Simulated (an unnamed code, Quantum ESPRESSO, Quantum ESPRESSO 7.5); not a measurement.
**Ballistic transmission: C6 chain between two Pb chains**

How well does the junction conduct in the ballistic limit? It is: C6 chain between two Pb chains.

Calculated with Quantum ESPRESSO 7.5; plane-wave DFT, LDA, GBRV ultrasoft pseudopotentials (cross-check by the unnamed code with PAW datasets).

**1. Set-up**

The cell holds 16 atoms: 10 Pb and 6 C. Cell: a = 7.500 Å, b = 7.500 Å, c = 36.610 Å, α = 90.0°, β = 90.0°, γ = 90.0°. Regions: left lead, 5 atoms (5 Pb); channel, 6 atoms (6 C); right lead, 5 atoms (5 Pb). Vacuum lies along a and b. The structure is stacked along c, and the current runs across the ab planes.

**2. Self-consistent run**

One periodic cell holds a stretch of lead, the junction and more lead; the atoms stay as built.

Contents of scf.in:

```
&control
  prefix = 'scf'
  outdir = './out'
  pseudo_dir = './pseudo'
  calculation = 'scf'
  tprnfor = .true.
/
&system
  ibrav = 0
  nat = 16
  ntyp = 2
  ecutwfc = 34
  ecutrho = 170
  occupations = 'smearing'
  smearing = 'mv'
  degauss = 0.01
/
&electrons
  conv_thr = 1e-07
  mixing_beta = 0.25
  electron_maxstep = 120
  mixing_mode = 'local-TF'
/
ATOMIC_SPECIES
  Pb  207.2000  pb_lda_v1.uspp.F.UPF
  C   12.0110  c_lda_v1.2.uspp.F.UPF
CELL_PARAMETERS angstrom
  7.50000000000000 0.00000000000000 0.00000000000000
  0.00000000000000 7.50000000000000 0.00000000000000
  0.00000000000000 0.00000000000000 36.61040000000000
ATOMIC_POSITIONS crystal
  Pb  0.500000000000 0.500000000000 0.000000000000
  Pb  0.500000000000 0.500000000000 0.079212464218
  Pb  0.500000000000 0.500000000000 0.158424928436
  Pb  0.500000000000 0.500000000000 0.237637392653
  Pb  0.500000000000 0.500000000000 0.316849856871
  C   0.500000000000 0.500000000000 0.373396630466
  C   0.500000000000 0.500000000000 0.406993641151
  C   0.500000000000 0.500000000000 0.443595262548
  C   0.500000000000 0.500000000000 0.477192273234
  C   0.500000000000 0.500000000000 0.513793894631
  C   0.500000000000 0.500000000000 0.547390905317
  Pb  0.500000000000 0.500000000000 0.603937678911
  Pb  0.500000000000 0.500000000000 0.683150143129
  Pb  0.500000000000 0.500000000000 0.762362607347
  Pb  0.500000000000 0.500000000000 0.841575071564
  Pb  0.500000000000 0.500000000000 0.920787535782
K_POINTS automatic
  1 1 3 0 0 0
```

Command:

```
> OMP_NUM_THREADS=1 mpirun -n 4 pw.x -nk 1 -in scf.in > scf.out
```

The program printed:

```text
Program PWSCF v.7.5 starts
[citation notice left out]

     Parallel version (MPI & OpenMP), running on       4 processor cores
     Number of MPI processes:                 4
     Threads/MPI process:                     1

     MPI processes distributed on     1 nodes
[...]
Current dimensions of program PWSCF are:
     Max number of different atomic species (ntypx) = 10
     Max number of k-points (npk) =  40000
     Max angular momentum in pseudopotentials (lmaxx) =  4
     Message from routine setup:
     using ibrav=0 with symmetry is DISCOURAGED, use correct ibrav instead

     R & G space division:  proc/nbgrp/npool/nimage =       4
     Subspace diagonalization in iterative solution of the eigenvalue problem:
     a serial algorithm will be used

     Parallelization info
     --------------------
     sticks:   dense  smooth     PW     G-vecs:    dense   smooth      PW
     Min         677     544    138               130029    93024   11832
     Max         678     545    139               130056    93039   11843
     Sum        2709    2177    553               520147   372121   47353

     Using Slab Decomposition

     bravais-lattice index     =            0
     lattice parameter (alat)  =      14.1729  a.u.
     unit-cell volume          =   13897.0814 (a.u.)^3
     number of atoms/cell      =           16
     number of atomic types    =            2
     number of electrons       =       164.00
     number of Kohn-Sham states=           98
     kinetic-energy cutoff     =      34.0000  Ry
     charge density cutoff     =     170.0000  Ry
     scf convergence threshold =      1.0E-07
     mixing beta               =       0.2500
     number of iterations used =            8  local-TF  mixing
     Exchange-correlation= SLA  PZ   NOGX NOGC
                           (   1   1   0   0   0   0   0)

     celldm(1)=  14.172946  celldm(2)=   0.000000  celldm(3)=   0.000000
     celldm(4)=   0.000000  celldm(5)=   0.000000  celldm(6)=   0.000000

     crystal axes: (cart. coord. in units of alat)
               a(1) = (   1.000000   0.000000   0.000000 )
               a(2) = (   0.000000   1.000000   0.000000 )
               a(3) = (   0.000000   0.000000   4.881387 )

     reciprocal axes: (cart. coord. in units 2 pi/alat)
               b(1) = (  1.000000  0.000000  0.000000 )
               b(2) = (  0.000000  1.000000  0.000000 )
               b(3) = (  0.000000  0.000000  0.204860 )

     PseudoPot. # 1 for Pb read from file:
     ./pseudo/pb_lda_v1.uspp.F.UPF
     Pseudo is Ultrasoft + core correction, Zval = 14.0
     Generated by new atomic code, or converted to UPF format
     Using radial grid of  899 points,  6 beta functions with:
                l(1) =   0
                l(2) =   0
                l(3) =   1
                l(4) =   1
                l(5) =   2
                l(6) =   2
     Q(r) pseudized with  6 coefficients,  rinner =    1.000   1.000   1.000
                                                       1.000   1.000

     PseudoPot. # 2 for C  read from file:
     ./pseudo/c_lda_v1.2.uspp.F.UPF
     Pseudo is Ultrasoft + core correction, Zval =  4.0
     Generated by new atomic code, or converted to UPF format
     Using radial grid of  721 points,  4 beta functions with:
                l(1) =   0
                l(2) =   0
                l(3) =   1
                l(4) =   1
     Q(r) pseudized with  8 coefficients,  rinner =    1.100   1.100   1.100

     atomic species   valence    mass     pseudopotential
     Pb               14.00   207.20000     Pb( 1.00)
     C                 4.00    12.01100     C ( 1.00)

      8 Sym. Ops. (no inversion) found

   Cartesian axes

     site n.     atom                  positions (alat units)
         1        Pb     tau(   1) = (   0.5000000   0.5000000   0.0000000  )
         2        Pb     tau(   2) = (   0.5000000   0.5000000   0.3866667  )
         3        Pb     tau(   3) = (   0.5000000   0.5000000   0.7733333  )
         4        Pb     tau(   4) = (   0.5000000   0.5000000   1.1600000  )
         5        Pb     tau(   5) = (   0.5000000   0.5000000   1.5466667  )
         6        C      tau(   6) = (   0.5000000   0.5000000   1.8226933  )
         7        C      tau(   7) = (   0.5000000   0.5000000   1.9866933  )
         8        C      tau(   8) = (   0.5000000   0.5000000   2.1653600  )
         9        C      tau(   9) = (   0.5000000   0.5000000   2.3293600  )
        10        C      tau(  10) = (   0.5000000   0.5000000   2.5080267  )
        11        C      tau(  11) = (   0.5000000   0.5000000   2.6720267  )
        12        Pb     tau(  12) = (   0.5000000   0.5000000   2.9480533  )
        13        Pb     tau(  13) = (   0.5000000   0.5000000   3.3347200  )
        14        Pb     tau(  14) = (   0.5000000   0.5000000   3.7213867  )
        15        Pb     tau(  15) = (   0.5000000   0.5000000   4.1080533  )
        16        Pb     tau(  16) = (   0.5000000   0.5000000   4.4947200  )

     number of k points=     2  Marzari-Vanderbilt smearing, width (Ry)=  0.0100
                       cart. coord. in units 2pi/alat
        k(    1) = (   0.0000000   0.0000000   0.0000000), wk =   0.6666667
        k(    2) = (   0.0000000   0.0000000   0.0682866), wk =   1.3333333

     Dense  grid:   520147 G-vectors     FFT dimensions: (  60,  60, 288)

     Smooth grid:   372121 G-vectors     FFT dimensions: (  54,  54, 270)

     Estimated max dynamical RAM per process >     596.01 MB

     Estimated total dynamical RAM >       2.33 GB

     Check: negative core charge=   -0.000002

     Initial potential from superposition of free atoms

     starting charge     163.9819, renormalised to     164.0000

     negative rho (up, down):  1.546E-01 0.000E+00
     Starting wfcs are  114 randomized atomic wfcs

     total cpu time spent up to now is        3.5 secs

     per-process dynamical memory:   179.7 Mb

     Self-consistent Calculation

     iteration #  1     ecut=    34.00 Ry     beta= 0.25
     Davidson diagonalization with overlap
     ethr =  1.00E-02,  avg # of iterations =  2.0

     negative rho (up, down):  1.511E-01 0.000E+00

     total cpu time spent up to now is       11.9 secs

     total energy              =   -1708.05868026 Ry
     estimated scf accuracy    <      10.42055088 Ry

     iteration #  2     ecut=    34.00 Ry     beta= 0.25
[...]
negative rho (up, down):  1.489E-01 0.000E+00

[...]
total energy              =   -1706.66555141 Ry
     estimated scf accuracy    <       6.74791473 Ry

[...]
iteration #  6     ecut=    34.00 Ry     beta= 0.25
[...]
negative rho (up, down):  1.618E-01 0.000E+00

[...]
total energy              =   -1707.50211861 Ry
     estimated scf accuracy    <       0.01731116 Ry

     iteration #  7     ecut=    34.00 Ry     beta= 0.25
[...]
negative rho (up, down):  1.636E-01 0.000E+00

[...]
total energy              =   -1707.50347255 Ry
     estimated scf accuracy    <       0.00550601 Ry

     iteration #  8     ecut=    34.00 Ry     beta= 0.25
[...]
negative rho (up, down):  1.657E-01 0.000E+00

[...]
total energy              =   -1707.50283274 Ry
     estimated scf accuracy    <       0.00783124 Ry

     iteration #  9     ecut=    34.00 Ry     beta= 0.25
[...]
negative rho (up, down):  1.678E-01 0.000E+00

[...]
total energy              =   -1707.50344001 Ry
     estimated scf accuracy    <       0.00142464 Ry

     iteration # 10     ecut=    34.00 Ry     beta= 0.25
[...]
negative rho (up, down):  1.694E-01 0.000E+00

[...]
total energy              =   -1707.50359208 Ry
     estimated scf accuracy    <       0.00029277 Ry

     iteration # 11     ecut=    34.00 Ry     beta= 0.25
[...]
negative rho (up, down):  1.693E-01 0.000E+00

[...]
total energy              =   -1707.50369726 Ry
     estimated scf accuracy    <       0.00014523 Ry

     iteration # 12     ecut=    34.00 Ry     beta= 0.25
[...]
negative rho (up, down):  1.693E-01 0.000E+00

[...]
total energy              =   -1707.50370998 Ry
     estimated scf accuracy    <       0.00003286 Ry

     iteration # 13     ecut=    34.00 Ry     beta= 0.25
[...]
negative rho (up, down):  1.688E-01 0.000E+00

[...]
total energy              =   -1707.50371657 Ry
     estimated scf accuracy    <       0.00001145 Ry

     iteration # 14     ecut=    34.00 Ry     beta= 0.25
[...]
negative rho (up, down):  1.683E-01 0.000E+00

[...]
total energy              =   -1707.50371748 Ry
     estimated scf accuracy    <       0.00000807 Ry

     iteration # 15     ecut=    34.00 Ry     beta= 0.25
[...]
negative rho (up, down):  1.680E-01 0.000E+00

[...]
total energy              =   -1707.50371817 Ry
     estimated scf accuracy    <       0.00000256 Ry

     iteration # 16     ecut=    34.00 Ry     beta= 0.25
[...]
negative rho (up, down):  1.677E-01 0.000E+00

[...]
total energy              =   -1707.50371809 Ry
     estimated scf accuracy    <       0.00000146 Ry

     iteration # 17     ecut=    34.00 Ry     beta= 0.25
[...]
negative rho (up, down):  1.676E-01 0.000E+00

[...]
total energy              =   -1707.50371819 Ry
     estimated scf accuracy    <       0.00000031 Ry

     iteration # 18     ecut=    34.00 Ry     beta= 0.25
[...]
negative rho (up, down):  1.676E-01 0.000E+00

[...]
total energy              =   -1707.50371834 Ry
     estimated scf accuracy    <       0.00000011 Ry

     iteration # 19     ecut=    34.00 Ry     beta= 0.25
[...]
negative rho (up, down):  1.676E-01 0.000E+00

[...]
End of self-consistent calculation

          k = 0.0000 0.0000 0.0000 ( 46497 PWs)   bands (ev):

   -19.4321 -19.4269 -19.2968 -19.1497 -19.0132 -18.9531 -18.9531 -18.9528
   -18.9527 -18.9527 -18.9527 -18.9521 -18.9521 -18.8820 -18.8820 -18.8236
   -18.8236 -18.8155 -18.7793 -18.7793 -18.7146 -18.7141 -18.7131 -18.7125
   -18.7029 -18.7023 -18.6951 -18.6951 -18.6842 -18.6837 -18.6661 -18.6655
   -18.6585 -18.6580 -18.6261 -18.6261 -18.6255 -18.6255 -18.6230 -18.6166
   -18.6166 -18.5663 -18.5663 -18.4887 -18.4887 -18.4713 -18.4545 -18.4545
   -18.3082 -18.2209 -17.6892 -16.7083 -15.5822 -13.5907 -12.1271 -11.4664
   -11.4543 -11.2516 -11.1238 -10.7974 -10.4332  -9.9230  -9.3494  -8.6612
    -7.9817  -6.9256  -6.9256  -5.6104  -5.6104  -5.5621  -5.4948  -3.8731
    -3.8731  -3.6275  -2.5589  -2.5589  -2.4587  -2.4587  -2.4438  -2.1548
    -2.1548  -2.0167  -2.0167  -1.4636  -1.4636  -1.2988  -1.2988  -1.1168
    -0.5567  -0.5567  -0.3859  -0.3859   0.3305   0.3924   0.3924   0.5501
     0.5501   1.0126

          k = 0.0000 0.0000 0.0683 ( 46576 PWs)   bands (ev):

   -19.4318 -19.4272 -19.2968 -19.1498 -19.0130 -18.9531 -18.9531 -18.9528
   -18.9527 -18.9527 -18.9527 -18.9521 -18.9521 -18.8820 -18.8820 -18.8236
   -18.8236 -18.8157 -18.7793 -18.7793 -18.7146 -18.7141 -18.7131 -18.7125
   -18.7029 -18.7023 -18.6951 -18.6951 -18.6842 -18.6837 -18.6661 -18.6655
   -18.6585 -18.6579 -18.6261 -18.6261 -18.6255 -18.6255 -18.6227 -18.6166
   -18.6166 -18.5663 -18.5663 -18.4887 -18.4887 -18.4716 -18.4545 -18.4545
   -18.3081 -18.2209 -17.6892 -16.7084 -15.5822 -13.5907 -12.1271 -11.4926
   -11.4018 -11.3084 -11.0746 -10.8271 -10.4160  -9.9330  -9.3437  -8.6642
    -7.9805  -6.9256  -6.9256  -5.6105  -5.6105  -5.5699  -5.4868  -3.8731
    -3.8731  -3.6285  -2.5708  -2.5708  -2.4425  -2.4190  -2.4190  -2.2449
    -2.2449  -1.8905  -1.8905  -1.6329  -1.6329  -1.1184  -1.1088  -1.1088
    -0.7741  -0.7741  -0.1600  -0.1600   0.1827   0.1827   0.3326   0.7125
     0.7126   0.9659

     the Fermi energy is    -1.9227 ev

!    total energy              =   -1707.50371834 Ry
     estimated scf accuracy    <       0.00000005 Ry
     smearing contrib. (-TS)   =      -0.00113193 Ry
     internal energy E=F+TS    =   -1707.50258641 Ry

     The total energy is F=E-TS. E is the sum of the following terms:
     one-electron contribution =   -1658.70963676 Ry
     hartree contribution      =     874.95283366 Ry
     xc contribution           =    -650.83971231 Ry
     ewald contribution        =    -272.90607099 Ry

     convergence has been achieved in  19 iterations

     negative rho (up, down):  1.676E-01 0.000E+00

     Forces acting on atoms (cartesian axes, Ry/au):

     atom    1 type  1   force =     0.00000000    0.00000000    0.00975453
     atom    2 type  1   force =     0.00000000    0.00000000    0.00374818
     atom    3 type  1   force =     0.00000000    0.00000000   -0.01065970
     atom    4 type  1   force =     0.00000000    0.00000000   -0.01107056
     atom    5 type  1   force =     0.00000000    0.00000000   -0.03533442
     atom    6 type  2   force =     0.00000000    0.00000000   -0.01432123
     atom    7 type  2   force =     0.00000000    0.00000000    0.09353677
     atom    8 type  2   force =     0.00000000    0.00000000   -0.07197661
     atom    9 type  2   force =     0.00000000    0.00000000    0.07197566
     atom   10 type  2   force =     0.00000000    0.00000000   -0.09353992
     atom   11 type  2   force =     0.00000000    0.00000000    0.01432270
     atom   12 type  1   force =     0.00000000    0.00000000    0.03535186
     atom   13 type  1   force =     0.00000000    0.00000000    0.01103523
     atom   14 type  1   force =     0.00000000    0.00000000    0.01063982
     atom   15 type  1   force =     0.00000000    0.00000000   -0.00375520
     atom   16 type  1   force =     0.00000000    0.00000000   -0.00970710

     Total force =     0.177362     Total SCF correction =     0.000276

[...]
=------------------------------------------------------------------------------=
   JOB DONE.
=------------------------------------------------------------------------------=
```

Run time: 2.8 min. Hardware: 4 MPI ranks of Arm Neoverse V1, shared host; peak memory 2.3 GiB; 11 min of CPU time.

Read from the output:

| Item | Value |
| --- | --- |
| free energy | -23231.7716 eV |
| Fermi energy | -1.923 eV |

The program's own clock; routines nest. Time by routine:

| routine | wall time (s) | calls |
| --- | --- | --- |
| PWSCF | 165.6 | 1 |
| electrons | 160.2 | 1 |
| c_bands | 109.8 | 19 |
| cegterg | 108 | 38 |
| h_psi | 69.23 | 188 |
| fftw | 57.32 | 21368 |
| vloc_psi | 50.43 | 188 |
| sum_band | 25.91 | 19 |
| mix_rho | 13.85 | 19 |
| calbec | 13.71 | 234 |
| newd | 10.73 | 20 |
| h_psi:calbec | 9.17 | 188 |
| ffts | 9.14 | 2253 |
| add_vuspsi | 9.03 | 188 |

The run needed 19 iterations to bring the estimated error under 1e-07 Ry; the largest force on any atom, held or free, is 2.41 eV/Å.

[end of part 1 of 4]

[Logs are printed without paths, hosts, clocks, repeated set-up lines and the standing remarks that a program may print on its own settings, such as how far it seeks lower states.]

[Hosts, paths, dates, database ids (printed as entryN), source tags and the programs' standing remarks are cut or masked in the printed files.]

[Maps of the electrostatic potential energy from the unnamed code leave out the sawtooth potential of an applied field or a dipole correction, so their vacuum need not be flat; planar profiles and work functions include it.]
